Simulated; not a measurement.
Crystal: GePd.

```xyz
2
Lattice="3.1717 0.0000 0.0000 0.0000 3.1717 0.0000 0.0000 0.0000 3.1717" Properties=species:S:1:pos:R:3 pbc="T T T"
Ge    0.0000    0.0000    0.0000
Pd    1.5858    1.5858    1.5858
```

The cell was built by a generator and needn't be a form met in nature.

Base run:

* Program: an electronic-structure code
* Functional: revPBE
* Potentials or basis: built-in PAW
* Cutoff: 420 eV (not typed: the program's choice for these potentials)
* k mesh: 8 × 8 × 8
* Occupations: fermi-dirac, width 0.05 eV
* Spin: no spin polarisation

Its results: band gap on the k mesh none (metal or under the smearing width); pressure 2.5 GPa.

Q: The run is repeated on the same cell with these changes: functional from revPBE to PBE. What comes out?

A: Band gap on the k mesh none (metal or under the smearing width); pressure 0.3 GPa.

PBE binds more tightly than revPBE, so the same cell stands under less pressure.

Caveats: the PAW data sets come from PBE, with cores solved anew for the run's functional, which leaves a small shift of forces and pressure (some runs).

Wall time of the runs with 2 atoms in the input: PBE band structure, 1.3 s; revPBE band structure, 1.6 s. They ran on 2 threads of Arm Neoverse V2. This isn't a like-for-like benchmark. The hosts were shared, and the program was a development build.
